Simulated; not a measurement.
Density of states of a CoAgIrPt cell (elements on a fcc lattice, relaxed), per eV and atom, broadened by Gaussian smearing of width 0.1 eV and averaged over bins of 0.3 eV, from 8 eV under the Fermi level at most up to where the solved bands end.

Theory: DFT PBE, scalar-relativistic, plane waves, PAW.

Cutoff 420 eV; k points 5×5×5 on the computed 16-atom cell (Γ-centred); Gaussian smearing, width 0.10 eV; collinear spin from starting moments 2.12 2.12 2.12 2.01 0 0 0 0 0.41 0.29 0.31 0.38 0.26 0.21 0.26 0.23 μB.

```
CELL_PARAMETERS angstrom
-3.89326 3.97009 -3.85442
3.89913 3.96148 3.83993
3.88589 -3.95561 -3.83256
ATOMIC_POSITIONS crystal
Co 0.98190 0.23501 0.74208
Co 0.78474 0.50683 0.75976
Co 0.01336 0.99012 0.99624
Co 0.23593 0.76302 0.00442
Ag 0.26042 0.26142 0.50478
Ag 0.51177 0.75636 0.76197
Ag 0.75158 0.24856 0.99440
Ag 0.49826 0.50084 0.99854
Ir 0.23182 0.98607 0.74137
Ir 0.49410 0.99159 0.48207
Ir 0.76043 0.00605 0.27379
Ir 0.01050 0.77109 0.24490
Pt 0.99791 0.49977 0.51364
Pt 0.49208 0.23675 0.24223
Pt 0.75595 0.75459 0.51407
Pt 0.23917 0.49689 0.22935
```

| E − E_F (eV) | total | Ag 4d | Pt 5d | Co 3d | Ir 5d |
| --- | --- | --- | --- | --- | --- |
| -7.90 | 0.106 | 0.002 | 0.002 | 0.001 | 0.002 |
| -7.60 | 0.116 | 0.005 | 0.003 | 0.001 | 0.003 |
| -7.30 | 0.135 | 0.009 | 0.006 | 0.001 | 0.005 |
| -7.00 | 0.226 | 0.026 | 0.017 | 0.003 | 0.015 |
| -6.70 | 0.391 | 0.082 | 0.054 | 0.008 | 0.043 |
| -6.40 | 0.775 | 0.260 | 0.138 | 0.023 | 0.108 |
| -6.10 | 1.443 | 0.621 | 0.278 | 0.039 | 0.230 |
| -5.80 | 1.491 | 0.689 | 0.301 | 0.049 | 0.236 |
| -5.50 | 1.649 | 0.795 | 0.348 | 0.074 | 0.261 |
| -5.20 | 1.515 | 0.737 | 0.333 | 0.082 | 0.241 |
| -4.90 | 1.527 | 0.724 | 0.351 | 0.099 | 0.244 |
| -4.60 | 1.431 | 0.656 | 0.323 | 0.108 | 0.239 |
| -4.30 | 1.610 | 0.736 | 0.357 | 0.139 | 0.262 |
| -4.00 | 1.550 | 0.588 | 0.391 | 0.175 | 0.279 |
| -3.70 | 1.486 | 0.450 | 0.407 | 0.221 | 0.290 |
| -3.40 | 1.500 | 0.343 | 0.427 | 0.285 | 0.323 |
| -3.10 | 1.623 | 0.274 | 0.456 | 0.424 | 0.341 |
| -2.80 | 1.709 | 0.241 | 0.465 | 0.533 | 0.345 |
| -2.50 | 1.506 | 0.183 | 0.407 | 0.494 | 0.308 |
| -2.20 | 1.479 | 0.147 | 0.362 | 0.528 | 0.331 |
| -1.90 | 1.425 | 0.126 | 0.316 | 0.540 | 0.339 |
| -1.60 | 1.423 | 0.107 | 0.333 | 0.532 | 0.346 |
| -1.30 | 1.325 | 0.088 | 0.330 | 0.469 | 0.343 |
| -1.00 | 1.365 | 0.080 | 0.340 | 0.465 | 0.377 |
| -0.70 | 1.328 | 0.068 | 0.299 | 0.442 | 0.417 |
| -0.40 | 1.225 | 0.054 | 0.258 | 0.397 | 0.424 |
| -0.10 | 1.082 | 0.042 | 0.208 | 0.387 | 0.352 |
| 0.20 | 1.183 | 0.037 | 0.178 | 0.516 | 0.347 |
| 0.50 | 1.132 | 0.028 | 0.157 | 0.525 | 0.309 |
| 0.80 | 0.762 | 0.017 | 0.099 | 0.303 | 0.239 |
| 1.10 | 0.421 | 0.012 | 0.052 | 0.107 | 0.112 |

The columns after the total are the largest Löwdin projections on the valence shells of the potentials, so they needn't add up, and the weight of a shell that a potential lacks goes to other orbitals. The cell has no gap on the mesh.

Spin-orbit coupling is left out, which matters for the bands of heavy elements.

Cost: 2 runs of about 60 core-minutes in all (earlier runs that led there not counted), on Arm Neoverse V2 (shared hosts).